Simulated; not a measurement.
**An added N started as a split pair with a N atom in β-Si3N4, 43 atoms, charge −1 (first site at 0.700, 0.670, 0.417 in fractions of the cell)**

All numbers come from an electronic-structure code (PAW, plane waves, no spin–orbit coupling) at the single k point (¼, ¼, ¼) without its symmetry partners. The atoms were relaxed with PBEsol in a fixed cell; other functionals are single points on those atoms unless said otherwise. The valence top and gap of the host come from its small cell on a dense mesh, with the band extrema sought between the mesh points, lined up by the mean potential, PBEsol gap 4.19 eV, HSE06 gap 5.76 eV, r²SCAN gap 4.98 eV. The charge correction uses an assumed dielectric constant of 8.

Cell: a = 7.625 Å, b = 7.625 Å, c = 8.731 Å, α = 90.00°, β = 90.00°, γ = 120.00°.

Nearest atoms after relaxation, from the placed atom (for vacancies from the middle of the vacant sites): N at 1.53 Å, Si at 1.68 Å, Si at 1.77 Å, Si at 2.24 Å, N at 2.44 Å, N at 2.57 Å, Si at 2.68 Å, N at 2.80 Å.

Chemical potentials μ are those of reference phases of the elements at zero temperature by the same functional (the usual solids, diamond for C, grey Sn, and the molecules H2, N2, O2, F2, Cl2, Br2 and S8).

| functional | E(defect) − E(host) − Σ nμ + q·E_VBM (eV) | monopole (eV) | alignment (eV) | formation energy at E_F = VBM (eV) | moment (μB) | wall time, shared host |
| --- | --- | --- | --- | --- | --- | --- |
| PBEsol | 6.04 | 0.33 | -0.14 | 6.23 | 0 (no spin) | 12 s on NVIDIA GB300 (relaxation) |

Task: Estimate the formation energy and moment that HSE06 gives on these atoms.

Result: 7.60 eV at E_F = VBM (7.39 eV before the monopole term 0.33 eV and the alignment -0.12 eV), moment 0 (no spin). r²SCAN gives 6.94 eV.

HSE06 one-electron levels near the gap (the ten most localised at most), from the host's valence top, not corrected for the charge's images:

| level (eV) | spin | filling | atoms sharing it | element of the atom with most weight |
| --- | --- | --- | --- | --- |
| -0.24 | both | 2.00 | 8.4 | N |
| 0.16 | both | 2.00 | 6.6 | N |

r²SCAN one-electron levels near the gap (the ten most localised at most), from the host's valence top, not corrected for the charge's images:

```csv
level (eV),spin,filling,atoms sharing it,element of the atom with most weight
-0.18,both,2.00,7.9,N
0.21,both,2.00,6.4,N
```

All elements are taken at their own reference at once; growth conditions shift these energies, within the limits that competing phases set.

One k point and a cell of this size can leave errors of several tenths of an eV in such numbers.
